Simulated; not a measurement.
input.yaml

```yaml
crystal:
  lattice:
    - [4.1754366361, -2.0758620087, 0.0]
    - [4.1754366361, 2.0758620087, 0.0]
    - [0.0, 0.0, 8.4935583009]
  atoms:
    - { symbol: Br, position: [0.8591891476, 0.1408108524, 0.1182798855] }
    - { symbol: Br, position: [0.6408108524, 0.3591891476, 0.6182798855] }
    - { symbol: Br, position: [0.1408108524, 0.8591891476, 0.8817201145] }
    - { symbol: Br, position: [0.3591891476, 0.6408108524, 0.3817201145] }
hamiltonian:
  xc: pbe
  pseudopotentials:
    kind: paw
    paw:
      Br: "pseudopotentials/Br.paw"
basis:
  ecutwfc: 420
  fft_grid_basis: typed
kpoints:
  mp_grid: { grid: [8, 8, 4], shift: [0, 0, 0] }
magnetization:
  spin_polarized: false
scf:
  occupations: { method: fermi_dirac, width: 0.05 }
output:
  stress: true
```

Terminal output

```
Engine: dft, x86_64-unknown-linux-gnu
Pseudopotentials: kind: paw
Pseudopotential: Br, paw, valence charge 7, recommended cutoff 420 eV (normal) 
Functional definition: PBE
  parameter kappa = 0.804
  parameter beta = 0.06672455060314922
  exchange = pbe_x(kappa = kappa, mu = beta*pi^2/3)
  correlation = pbe_c(beta = beta)
Crystal: 4 atoms, lattice volume = 147.238 Å³
Basis set: ecut = 420 eV, 2851 PW (Γ)
Bands: 18, of which v1, the nominal top of the filled ones, is band 14 counted from 1 (13 counted from 0)
Symmetry: 8 space group operations
Space group: Cmce (ITA 64), of the structure as read, at distance tolerance 5.3e-5 Å
k-points: 63 of 256
Non-local potential: Br, projectors of the file, l = 0: 2, l = 1: 2, l = 2: 2
PAW form: soft (Blöchl's): semilocal exchange-correlation on the pseudo side does not see the compensation charge
PAW one-centre angular grid: Br, 110 points (default); XC on 64 Gauss nodes
Initial density: superposition of atomic densities (neutral atoms: chi_scale 0, normalization atom), corrected by the library's trained network
Initial wavefunctions: pseudopotential atomic-orbital guess
Functional: x = pbe(κ = 0.804, μ = 0.2195149727645171), c = pbe(β = 0.06672455060314922)
SCF iter   1: F=—  HF=-11132.639018 eV  |F-HF|=—  |Δ(HF+E_count)|=         —  Δρ=1.17e-3  dr2=1.93e-3  ethr=1.77e-3  ⟨swp⟩=6.6  Hψ=6806  notcnv=0
SCF iter   2: F=—  HF=-11132.641177 eV  |F-HF|=—  |Δ(HF+E_count)|=   2.16e-3  Δρ=6.05e-4  dr2=4.35e-4  ethr=6.89e-6  ⟨swp⟩=2.9  Hψ=2996  notcnv=0
SCF iter   3: F=—  HF=-11132.641520 eV  |F-HF|=—  |Δ(HF+E_count)|=   3.44e-4  Δρ=1.41e-4  dr2=2.27e-5  ethr=1.56e-6  ⟨swp⟩=2.0  Hψ=1769  notcnv=0
SCF iter   4: F=—  HF=-11132.641537 eV  |F-HF|=—  |Δ(HF+E_count)|=   1.62e-5  Δρ=5.26e-5  dr2=3.74e-6  ethr=8.10e-8  ⟨swp⟩=2.8  Hψ=2224  notcnv=0
SCF iter   5: F=—  HF=-11132.641542 eV  |F-HF|=—  |Δ(HF+E_count)|=   4.97e-6  Δρ=8.97e-6  dr2=1.00e-7  ethr=1.34e-8  ⟨swp⟩=2.1  Hψ=1801  notcnv=0
SCF iter   6: F=-11132.641542 eV  HF=-11132.641542 eV  |F-HF|=3.21e-9  |Δ(HF+E_count)|=   1.40e-7  Δρ=1.47e-6  dr2=3.63e-9  ethr=3.57e-10  ⟨swp⟩=5.0  Hψ=4753  notcnv=0
SCF 1 converged in 6 iterations: F = -11132.641542 eV  dr2 = 3.63e-9
SCF converged after 6 iterations
Free energy (F): -11132.641542 eV
Harris-Foulkes:  -11132.641542 eV  (|F-HF|=3.21e-9)
Internal energy: -11132.641542 eV  (E = F + TS)
E sigma→0 (E₀):  -11132.641542 eV
Entropy (-TS):   -0.000000 eV (-0.000 meV/atom)
Fermi energy:    1.897334 eV
--- Per-component energies (eV) ---
  E_band       = -130.704717
  E_kinetic    = 528.250969
  E_local      = -1074.110386  (includes V_loc(G=0)·N_el)
  E_nonlocal   = 281.779961
  E_hartree    = 294.383938
  E_xc         = -1052.428274
  E_vxc        = -407.415662  (∫ρ·V_xc dr)
  E_paw        = -8988.141984  (= ΣΔE_a)
  E_vpaw       = -47.977307  (= ΣTr[D̂ρ^β])
  E_aug_tail   = 0.000000  (compensation charges beyond the density's cutoff)
  E_ewald      = -1122.375767
  E_smearing   = -0.000000  (= −TS)
  E_closure    = 0.000000  (closes the sum)
  Σ components = -11132.641542   (vs F -11132.641542, Δ=0.00e0)
--- Stress (GPa, compression-positive) ---
        0.086727       0.000000      -0.000000
        0.000000       2.223563       0.000000
       -0.000000       0.000000       4.584491
  P = ⅓ Tr σ = 2.2983 GPa (22.983 kbar)
```

Cost: the PBE equation of state behind this (4 atoms in its input) took 11 s (wall time) on one thread (processor not recorded). The program was a development build.
